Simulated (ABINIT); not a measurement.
Crystal: Al2BP.

```
CELL_PARAMETERS angstrom
3.43099 0.00000 0.00000
-1.71550 2.97133 0.00000
0.00000 0.00000 6.67475
ATOMIC_POSITIONS crystal
Al 0.33333 0.66667 0.92994
Al 0.66667 0.33333 0.47349
B 0.33333 0.66667 0.61861
P 0.66667 0.33333 0.11889
```

The cell was built by a generator and needn't be a form met in nature.

Base run:

- Program: ABINIT 10.8.3 (patched build)
- Functional: PBEsol
- Potentials or basis: PseudoDojo NC SR PBEsol v0.4 stringent
- Cutoff: 1034 eV
- k mesh: 7 × 7 × 3
- Occupations: fermi-dirac, width 0.05 eV
- Spin: no spin polarisation

Its results: band gap on the k mesh none (metal or under the smearing width); pressure 0.6 GPa; largest force 0.072 eV/Å.

Question: The run is repeated on the same cell with these changes: functional from PBEsol to PBE; potentials or basis from PseudoDojo NC SR PBEsol v0.4 stringent to PseudoDojo NC SR PBE v0.5 standard. What comes out?

Answer: Band gap on the k mesh none (metal or under the smearing width); pressure 2.4 GPa; largest force 0.060 eV/Å.

Wall time of the runs with 4 atoms in the input: PBEsol single point, 71 s on one thread of Intel Xeon 6975P-C (Granite Rapids); PBE single point, 81 s on one thread of AMD EPYC 7R43 (Zen 3). Launch command: `abinit run.abi > log 2>&1`. Each time covers all that its run computed. The hosts were shared with other jobs, which can slow a run.
